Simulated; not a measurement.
# CuO, rocksalt type: from the start to rest

The start is CuO, rocksalt type, a structure type of another compound, with these elements put in. Where does it settle when we relax cell and atoms, and what is it like there?

Program: an electronic-structure code. Level of theory: DFT, r2SCAN, collinear spin, plane waves, PAW. These are calculated values, not measurements.

## Step 1: The structure

Symmetry: Fm-3m, No. 225, cubic system. Conventional cell: a = 4.320 Å, b = 4.320 Å, c = 4.320 Å, α = 90.00°, β = 90.00°, γ = 90.00°. Cu (site symmetry m-3m) is surrounded by 6 O at 2.16 Å. Around O (site symmetry m-3m) lie 6 Cu at 2.16 Å.

The coordinates stand in the input below.

It starts from an earlier solution of the starting cell (checkpoint.read).

## Step 2: Relaxing

input.yaml reads:

```yaml
crystal:
  lattice:
    - [2.16018852, 2.16018852, 0.0]
    - [-2.16018852, 2.16018852, 0.0]
    - [0.0, 0.0, 4.32037704]
  atoms:
    - { symbol: Cu, position: [0.0, 0.0, 0.0], spin: 1.0 }
    - { symbol: Cu, position: [0.5, 0.5, 0.5], spin: 1.0 }
    - { symbol: O, position: [0.0, 0.0, 0.5] }
    - { symbol: O, position: [0.5, 0.5, 0.0] }
kpoints:
  mp_grid: { grid: [7, 7, 5], shift: [0, 0, 0] }
magnetization:
  spin_polarized: true
scf:
  occupations: { method: fermi_dirac, width: 0.0254 }
  lower_state_search: "off"
hamiltonian:
  pseudopotentials: { kind: paw }
  xc: r2scan
basis:
  ecutwfc: 500
  fft_grid_basis: typed
relax:
  max_steps: 40
  cell: { p_target: 0.0 }
  f_tol: 0.03
output:
  forces: true
  stress: true
  eigenvalues: true
  bader: true
  populations: true
  elf: true
  write_potential: true
  volumetric_format: npy
  dos:
    e_range: [-12, 8]
    de: 0.05
    projected: { site_lists: { Cu: [Cu], O: [O] } }
checkpoint:
  read: saved_state
```

On the command line:

```bash
$ dft run input.yaml --threads 2 --pin off --max-ram 4096MiB --backend cpu --events-out ev --progress --plain --runs-dir out
```

What does the calculation give? Wanted: moves; energy gained; largest move; cell; volume; pressure at the end; character; gap of spin up; Bader charges.

As calculated:

| quantity | value |
| --- | --- |
| moves | 6 |
| energy gained | 37.2 meV/atom |
| largest move | 0.00 Å |
| space group (0.01 Å), before / after | Fm-3m / I4/mmm |
| cell | a = 2.997 Å, b = 2.997 Å, c = 4.142 Å, α = 90.00°, β = 90.00°, γ = 90.00° |
| volume | 9.30 Å³/atom (-7.7 %) |
| pressure at the end | 0.00 GPa |
| formation energy (elements from separate runs) | -0.58 eV/atom |
| character | half-metal |
| density of states, mean within 0.25 eV of the Fermi level | 1.8 per eV per cell |
| gap of spin up | 1.94 eV |
| Bader charges | Cu +1.16, O -1.16 e |
| net moment | 2.00 μB per cell |
| largest moment | 0.64 μB on Cu (Bader basin) |

**Reading.** The volume shrank by 7.7 %, and the atoms end where they began within the cell; the energy fell by 37.2 meV per atom. Within 0.01 Å the space group went from Fm-3m to I4/mmm. It is a half-metal: only one spin has states at the Fermi level; within 0.25 eV of the Fermi level the density of states averages 1.8 per eV per cell, mostly Cu d (65 %) and O p (30 %). Against the elements' reference phases (Cu fcc, O2 molecule; separate runs with the same functional) the formation energy is -0.58 eV per atom, so it holds against falling apart into elements. The moments, up to 0.64 μB on Cu, are parallel: the net moment is 2.00 μB per cell against 2.10 μB of absolute spin density.

Caveats: a 3d oxide or halide that comes out metallic without a U or exact exchange, which may be an insulator in nature; one start, so the state may not be the lowest; the k mesh is coarse for a cell without a gap.

Cost: the run behind this (4 atoms in its input) needed 55 s of wall time on 2 threads (processor not recorded). The program was a development build.
